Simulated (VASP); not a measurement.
The system is CsBr.

```
Cs Br
1.0
     0.00000    3.31318    3.31318
     3.31318    0.00000    3.31318
     3.31318    3.31318    0.00000
Cs Br
1 1
Direct
  0.00000 0.00000 0.00000
  0.50000 0.50000 0.50000
```

The cell was built by a generator and needn't be a form met in nature.

Base run:

```yaml
Program: VASP 6.6.1
Functional: PBEsol
Potentials_or_basis: VASP PAW PBE potentials, release 64 (Cs_sv, Br)
Cutoff: 520 eV
k_mesh: 5 × 5 × 5
Occupations: fermi-dirac, width 0.1 eV
Spin: no spin polarisation
```

Its results: band gap on the k mesh 4.42 eV, indirect (least direct gap 4.49 eV); pressure 6.1 GPa.

The run is repeated on the same cell with these changes: functional from PBEsol to PBE; further incar settings from ALGO = Normal; EDIFF = 1e-07; NBANDS = 15 to ALGO = Normal; EDIFF = 1e-06; NBANDS = 15. What comes out?

Band gap on the k mesh 4.57 eV, indirect (least direct gap 4.64 eV); pressure 8.0 GPa.

Caveats: spin-orbit coupling is left out, which moves the levels of the heavy elements; an odd mesh through Γ misses points on the zone boundary, where band edges often lie; the PAW data sets were made with another functional, which shifts forces and pressure a little (some runs).

Wall times with 2 atoms in the input: PBE single point, 8 s; PBEsol single point, 8.8 s. They ran on one MPI rank of AMD EPYC 9R45 (Zen 5). Launch command: `mpirun -np 1 vasp_std > vasp.out`. Each time covers all that its run computed. The hosts were shared with other jobs, which can slow a run.
